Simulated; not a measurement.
Computed with DFT PBE, scalar-relativistic, plane waves, PAW. All cells share a 420 eV cutoff and Γ-centred k meshes spaced at most about 0.3 Å⁻¹ (about 0.25 or finer for metals, 2π included). No spin polarisation.

All energies are static (0 K, no zero-point motion).

Compare these two cells of Cd3Te2O, each relaxed at this level.

A.

```
Cd Te O
1.0
     5.50854    0.00000    0.00000
    -2.75427    4.77053    0.00000
     0.00000    0.00000    5.57967
Cd Te O
3 2 1
Direct
  0.00000 0.00000 0.50000
  0.33333 0.66667 0.50000
  0.00000 0.00000 0.00000
  0.33333 0.66667 0.00000
  0.66667 0.33333 0.00000
  0.66667 0.33333 0.50000
```

B.

```
Cd Te O
1.0
    -2.73710    2.73710    6.04500
     2.73710   -2.73710    6.04500
     2.73710    2.73710   -6.04500
Cd Te O
3 2 1
Direct
  0.75000 0.25000 0.50000
  0.25000 0.75000 0.50000
  0.50000 0.50000 0.00000
  0.50000 0.00000 0.50000
  0.00000 0.50000 0.50000
  0.00000 0.00000 0.00000
```

Task: Which form is favoured at zero pressure, and by what margin per atom?

Result: A is lower, by 52 meV/atom. A has space group P-6m2 (No. 187), 24.4 Å³/atom and no gap on its mesh; B has space group I4/mmm (No. 139), 30.2 Å³/atom and no gap. The shortest distance is 2.79 Å (Cd–Te, Te–O and Cd–Cd) in A and 2.74 Å (Cd–Te and Te–O) in B. The denser one is the lower, and pressure would at first widen the difference. Even the lower one lies +0.22 eV/atom against the reference forms of the elements (uncorrected), so neither is stable at this level. In A, around Cd on its first site lie 2 Cd at 2.79 Å, 3 Cd at 3.18 Å and 3 O at 3.18 Å; Te on its first site has 2 Cd at 2.79 Å, 3 Cd at 3.18 Å and 3 Te at 3.18 Å; around O lie 2 Te at 2.79 Å and 6 Cd at 3.18 Å; 3 more sites not described. In B, around Cd on a site of symmetry -4m2 lie 2 Te at 3.02 Å; Te has 2 Cd at 2.74 Å, 2 O at 2.74 Å and 2 Cd at 3.02 Å; O is surrounded by 4 Te at 2.74 Å; 1 more site not described. Both come from invented guesses. The lowest form computed isn't among them: it has space group P-3m1 (No. 164), 23.0 Å³/atom and lies 0.55 eV/atom below the best shown.

These runs have no spin–orbit coupling, which can matter for Te. Cells relaxed within their symmetry can be saddle points. Some structure types and database cells were kept out of the candidates from the start, so a known form may be missing.
